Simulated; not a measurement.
## EuO (rocksalt structure)

Method: PBE+U (U_eff = 6 eV on Eu 4f), scalar-relativistic; collinear spin; PAW, 420 eV, Γ-centred 10×10×10 mesh, 0.05 eV Gaussian smearing. The datasets are the program's generated set soft_2.

```
Eu O
1.0
     0.00000    2.58828    2.58828
     2.58828    0.00000    2.58828
     2.58828    2.58828    0.00000
Eu O
1 1
Direct
  0.50000 0.50000 0.50000
  0.00000 0.00000 0.00000
```

The start was a prototype's sites filled with these elements; the Crystallography Open Database holds the compound in this structure.

Magnetic state: ferromagnetic, site spin moments Eu 6.76; O -0.08 μB.

The run above is the reference. The same cell was run again with other input settings; several of them aren't fit for production, so the rows show the settings' effect and aren't properties of the material.

```tsv
keys changed	outcome	ΔE (meV/atom)	P (GPa)	gap on the mesh (eV)	cell moment (μB)	largest force component (eV/Å)	SCF iterations	rough core-seconds	new warnings
none (reference)	converged	0.0	0.0	0.39	7.00	0.000	–	–	–
hamiltonian.dispersion: "d3bj"; basis.ecutwfc: 420 → "250 eV"	converged	–	-2.2	0.75	7.00	0.000	13	6	cutoff below recommended
basis.ecutwfc: 420 → "25.7 Ry"; scf.convergence.dr2_threshold: 0.0001; scf.algorithm: "direct_min"	converged	46.3	-0.2	0.39	7.00	0.000	12	9	cutoff below recommended; force scf threshold loose; stress scf threshold loose
kpoints.mp_grid.grid: [10, 10, 10] → [8, 8, 8]; basis.ecutwfc: 420 → "51.4 Ry"	converged	-5.6	0.0	0.40	7.00	0.000	13	7	–
accuracy: "high"; scf.occupations.width: 0.05 → null; scf.occupations.method: "gaussian" → "tetrahedron"	converged	0.0	0.0	0.39	7.00	0.000	14	4	band table not solved further; tetrahedron derivatives may miss energy slope
scf.eigensolver.kind: "davidson"; basis.precision: "f64"	converged	0.0	0.0	0.39	7.00	0.000	13	8	–
```

These changes also left energy (to 0.1 meV/atom), pressure, gap, moment and forces as in the reference: scf.algorithm: "density_mixing" | scf.occupations.width: 0.05 → 0.005; basis.xc_grid: 1.

ΔE is the energy with the smearing extrapolated to zero. It is left out where the change alters the Hamiltonian or the spin treatment. The varied runs start from atomic densities (corrected by the program's trained start where that serves), with the default search for lower states unless a row changes it, while the reference went on from a saved state, so a magnet may end in another state whatever the setting.

**Question.** What happens with these changes: accuracy: "high"; hamiltonian.xc: "pbe" → "lda"?

**Answer.** outcome converged, P (GPa) -8.2, gap on the mesh (eV) 0.28, cell moment (μB) 7.00, largest force component (eV/Å) 0.000, SCF iterations 15, rough core-seconds 7.

**Question.** What happens with these changes: hamiltonian.pseudopotentials: {"kind": "nc"}; basis.ecutwfc: 420 → "400 eV"?

**Answer.** outcome refused, SCF iterations 0, rough core-seconds 0.1.

The pair part of a dispersion correction pulls inward (a three-body part mostly pushes out), and in metals and ionic crystals with large ions it often overbinds.

Of the reference: For elements this heavy, spin–orbit coupling would shift levels and gaps; it isn't included here. The run wasn't fully tested for a lower electronic state. Site moments are of spin, integrated over atomic spheres.

Hardware used for the timed runs behind this: 4 threads of AMD EPYC 9R45 (Zen 5). The hosts were shared, and the program was a development build.
